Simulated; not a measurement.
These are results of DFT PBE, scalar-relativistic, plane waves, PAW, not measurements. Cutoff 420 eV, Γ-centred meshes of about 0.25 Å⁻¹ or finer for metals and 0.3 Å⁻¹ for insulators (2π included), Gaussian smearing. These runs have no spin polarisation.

All energies are static (0 K, no zero-point motion).

Two relaxed structures of Cd2Cu2O:

A.

```
CELL_PARAMETERS angstrom
-1.90618 1.90618 5.99395
1.90618 -1.90618 5.99395
1.90618 1.90618 -5.99395
ATOMIC_POSITIONS crystal
Cd 0.30772 0.30772 0.00000
Cd 0.69228 0.69228 0.00000
Cu 0.50000 0.00000 0.50000
Cu 0.00000 0.50000 0.50000
O 0.00000 0.00000 0.00000
```

B.

```
CELL_PARAMETERS angstrom
3.43892 0.00000 0.00000
0.00000 3.43892 0.00000
0.00000 0.00000 6.50494
ATOMIC_POSITIONS crystal
Cd 0.50000 0.50000 0.00000
Cd 0.50000 0.50000 0.50000
Cu 0.00000 0.00000 0.69103
Cu 0.00000 0.00000 0.30897
O 0.00000 0.00000 0.00000
```

**Question.** Which would you expect to be lower, and how large is the difference?

**Answer.** B is lower, by 56 meV/atom. A has space group I4/mmm (No. 139), 17.4 Å³/atom and no gap on its mesh; B has space group P4/mmm (No. 123), 15.4 Å³/atom and no gap. Counting Cd or Cu atoms around O (for each partner element, those within 1.25 times its shortest distance or 1.15 times the sum of covalent radii, where it is the nearest in units of that sum or under 1.3; a plus sign parts groups by distance over the sum of covalent radii), A has O 4 and B has O 2+4. The denser one is the lower, and pressure would at first widen the difference. In A, Cd has 4 Cu at 2.99 Å and 4 Cd at 3.03 Å; Cu is surrounded by 2 O at 1.91 Å, 4 Cu at 2.70 Å and 4 Cd at 2.99 Å; O is surrounded by 4 Cu at 1.91 Å. In B, Cd on its first site has 4 O at 2.43 Å; around Cu lie 1 O at 2.01 Å, 1 Cu at 2.49 Å and 4 Cd at 2.73 Å; around O lie 2 Cu at 2.01 Å and 4 Cd at 2.43 Å; 1 more site not described. Both come from trial cells of a structure search, whose lowest cell (P-3m1, 15.2 Å³/atom) lies 18 meV/atom below the lower of the two.

No Hubbard U is applied to the 3d shell of Cu. Trial moments fell under 0.15 μB along the way in I4/mmm and P4/mmm; another start might hold them. Cells relaxed within their symmetry can be saddle points. Some candidate types were left out of the draw beforehand, so a known form may be missing.

Timing: 5 of the runs behind this (PBE cell relaxation; inputs of 5 atoms) needed 37 s to 5.5 min of wall time each (median 86 s), on one thread of Arm Neoverse V2. Launch command: `dft run input.yaml --threads 1 --pin off --max-ram 2560MiB --backend cpu --events-out ev --progress --plain --runs-dir out`. The hosts were shared, and the program was a development build.
